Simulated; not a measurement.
Computed with DFT PBE, scalar-relativistic, plane waves, PAW. Each cell gets a short relaxation within its symmetry: 420 eV, a coarse mesh through Γ, smearing of 0.2 eV, at most 16 steps to 0.08 eV/Å and 0.8 GPa. No spin polarisation. Energies are free energies per atom, good to about 0.1 eV/atom between metallic cells, end volumes are rough, and groups of ends are read at 0.1 Å.

Two unrelaxed guesses for Sb3S5:

A.

```xyz
8
Lattice="5.1920 0.0000 0.0000 -2.5960 4.4964 0.0000 0.0000 0.0000 9.3226" Properties=species:S:1:pos:R:3 pbc="T T T"
Sb    0.0000    0.0000    0.0000
Sb    0.0000    0.0000    3.0538
Sb    0.0000    0.0000    6.2689
S     2.5960    0.0000    4.6613
S    -1.2980    2.2482    4.6613
S     1.2980    2.2482    4.6613
S     0.0000    2.9976    0.0000
S     2.5960    1.4988    0.0000
```

B.

```xyz
8
Lattice="5.9641 0.0000 0.0000 0.0000 5.9641 0.0000 0.0000 0.0000 7.0958" Properties=species:S:1:pos:R:3 pbc="T T T"
Sb    2.9821    2.9821    6.5123
Sb    2.9821    0.0000    4.0953
Sb    0.0000    2.9821    4.0953
S     4.8452    4.8452    6.9009
S     1.1189    1.1189    6.9009
S     1.1189    4.8452    6.9009
S     4.8452    1.1189    6.9009
S     2.9821    2.9821    2.0121
```

**Question.** Which is lower as given, and which after relaxing?

**Answer.** As given, A is lower by 0.24 eV/atom. Relaxed, B is lower by 0.62 eV/atom, so the order turns round. A goes from P6/mmm at 27.2 Å³/atom to P6/mmm at 26.1 Å³/atom and gains 0.02 eV/atom. B goes from P4mm at 31.6 Å³/atom to P4mm at 31.5 Å³/atom and gains 0.88 eV/atom. The closest pair in A goes from S–S at 2.60 Å to S–S at 2.58 Å. The closest pair in B goes from S–S at 2.24 Å to Sb–S at 2.34 Å. At the end: counting S atoms around Sb (those within 1.25 times the shortest such distance or 1.15 times the sum of covalent radii; a plus sign parts nearer from farther groups; the shortest distance is added where it is long for a bond; a slash parts the counts of unlike sites), A has Sb 6 from 3.0 Å and B has Sb 4/1+4. A holds Sb–Sb chains (shortest 2.97 Å); in B the shortest Sb–Sb distance is 3.81 Å.

Weakly bound directions are ill-defined at this level, which has no dispersion term (P4mm), and this can change margins and order among such cells. These runs have no spin–orbit coupling, which can matter for Sb.

Run times: of two of the runs behind this (PBE cell relaxation; inputs of 8 atoms), the shorter took 46 s of wall time and the longer 4.1 min, on one thread of Intel Xeon at 2.5 GHz (Skylake/Cascade Lake). Launch command: `dft run input.yaml --threads 1 --pin off --max-ram 2560MiB --backend cpu --events-out ev --progress --plain --runs-dir out`. The hosts were shared, so the times are rough. The program was a development build.
